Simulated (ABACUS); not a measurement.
**TaSe2 in ABACUS: the effect of functional**

The system is TaSe2, a sheet with vacuum.

```
CELL_PARAMETERS angstrom
3.47173 0.00000 0.00000
-1.73586 3.00660 0.00000
0.00000 0.00000 30.33619
ATOMIC_POSITIONS crystal
Ta 0.66667 0.33333 0.30061
Se 0.33333 0.66667 0.35584
Se 0.33333 0.66667 0.24537
```

The cell was built by a generator and needn't be a form met in nature.

Alike in all runs:

| Property | Result |
| --- | --- |
| Program | ABACUS 3.10.1 |
| Task | single point |
| Potentials or basis | SG15 ONCV 1.2 PBE |
| Cutoff | 1184 eV |
| Density cutoff | 4735 eV |
| Basis | plane waves |
| k mesh | 9 × 9 × 1 |
| Occupations | fermi-dirac, width 0.05 eV |
| Spin | no spin polarisation |

Problem. One run gave: largest force 0.28 eV/Å. Which functional did it use?
A. BLYP
B. PBEsol
C. LDA
D. AM05

Solution. D.

```csv
functional,largest force (eV/Å)
LDA,0.61
PBEsol,0.27
BLYP,0.21
AM05,0.28
```

Caveats: the potentials were made for another functional, which shifts forces and pressure.

Runs at the PBE level aren't shown here.

Wall times with 3 atoms in the input: BLYP single point, 4 min; AM05 single point, 4.5 min; PBEsol single point, 4.7 min; LDA single point, 4.8 min. They ran on 4 MPI ranks of Intel Xeon Platinum 8488C (Sapphire Rapids). Each time covers all that its run computed. The hosts were shared with other jobs.
